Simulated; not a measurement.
Computed with DFT PBE, scalar-relativistic, plane waves, PAW. Several structures of FeCu2Te3 from a search were relaxed, and the powder pattern of one of them was computed from 10° to 70° in 2θ (λ = 1.5406 Å).

Cu Kα1 powder pattern (kinematic, no thermal factors).
2θ (°) (relative intensity): 26.95 (83), 29.81 (8), 32.08 (100), 39.30 (74), 40.12 (11), 44.08 (85), 45.27 (3), 47.87 (22), 52.42 (13), 54.12 (9), 55.55 (20), 57.42 (6), 60.52 (20), 61.11 (19), 67.09 (8), 67.87 (20)

**Question.** Which structure gives it?
A. Space group P-3m1 (No. 164), trigonal, a = 4.106 Å, c = 8.983 Å. Around Fe lie 6 Cu at 2.51 Å and 6 Te at 3.14 Å; Cu has 3 Fe at 2.51 Å, 3 Te at 2.68 Å, 3 Cu at 2.87 Å and 1 Te at 2.87 Å; Te on a site of symmetry 3m has 3 Cu at 2.68 Å, 1 Cu at 2.87 Å, 3 Fe at 3.14 Å and 3 Te at 3.39 Å; 1 more site not described.
B. Space group P6/mmm (No. 191), hexagonal, a = 5.204 Å, c = 5.314 Å. Fe has 2 Te at 2.66 Å and 6 Te at 3.00 Å; around Cu lie 2 Te at 2.66 Å, 3 Cu at 3.00 Å and 3 Te at 3.00 Å; around Te on a site of symmetry 6/mmm lie 2 Fe at 2.66 Å and 6 Cu at 3.00 Å; 1 more site not described.
C. Space group P4mm (No. 99), tetragonal, a = 3.594 Å, c = 12.148 Å. Fe is surrounded by 1 Te at 2.57 Å, 4 Te at 2.78 Å and 4 Cu at 2.94 Å; Cu on its first site is surrounded by 1 Te at 2.60 Å, 4 Te at 2.76 Å and 4 Fe at 2.94 Å; Te on its first site is surrounded by 4 Cu at 2.61 Å; 3 more sites not described.
D. Space group P-6m2 (No. 187), hexagonal, a = 4.361 Å, c = 9.191 Å. Fe is surrounded by 3 Te at 2.52 Å and 2 Cu at 2.57 Å; Cu is surrounded by 1 Fe at 2.57 Å and 3 Te at 2.59 Å; Te on a site of symmetry 3m is surrounded by 3 Cu at 2.59 Å and 1 Te at 2.86 Å; 1 more site not described.

**Answer.** A. Its strongest line, at 2θ = 32.08°, has d = λ/(2 sin θ) = 2.788 Å and is the (1 0 2) reflection of the conventional P-3m1 cell with a = 4.106 Å, c = 8.983 Å. The others have their strongest lines at 25.5° (P-6m2); 34.4° (P6/mmm); 35.3° (P4mm). In energy it lies 45 meV/atom above the lowest of those shown.

These are computed cells and needn't be stable.

Run times: 4 of the runs behind this (PBE cell relaxation; inputs of 6 atoms) needed 2 to 11 min of wall time each, on 1 to 4 threads of Arm Neoverse V1. Launch command of the longest: `dft run input.yaml --threads 1 --pin off --max-ram 2560MiB --backend cpu --events-out ev --progress --plain --runs-dir out`. The hosts were shared, and the program was a development build.
